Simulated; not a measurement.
A crystal relaxed with r2SCAN in a PAW code has space group R-3m:H (No. 166) and a = 3.942 Å, c = 19.569 Å.

```csv
atom,site,x,y,z
O,3a,0.0000,0.0000,0.0000
Xx,3b,0.6667,0.3333,0.8333
Sr,6c,0.3333,0.6667,0.9275
```

The r2SCAN gap is indirect, 2.84 eV (Γ to F), below the direct gap of 3.29 eV at F. The HSE06 gap is indirect, 3.48 eV (Γ to F), below the direct gap of 3.98 eV at F. PBE gives an indirect gap of 2.43 eV, from Γ to F; the least direct gap is 2.87 eV at F. Meshes: r2SCAN 8×8×8, HSE06 6×6×6, PBE 8×8×8.

Q: Which element is Xx?
A. Te
B. S
C. Se

A: B. Xx is S: an ordered 4-atom cell of Sr2SO on the rocksalt lattice (R-3m). O has 6 Sr at 2.68 Å; S has 6 Sr at 2.93 Å; Sr has 3 O at 2.68 Å and 3 S at 2.93 Å.

Simulation only: spin-unpolarised, and no claim that this is the phase found in nature.

Cost: 6 timed runs behind this (inputs of 4 atoms) took 17 s to 11 min of wall time each (median 78 s), on 2 threads (processor not recorded). The program was a development build.
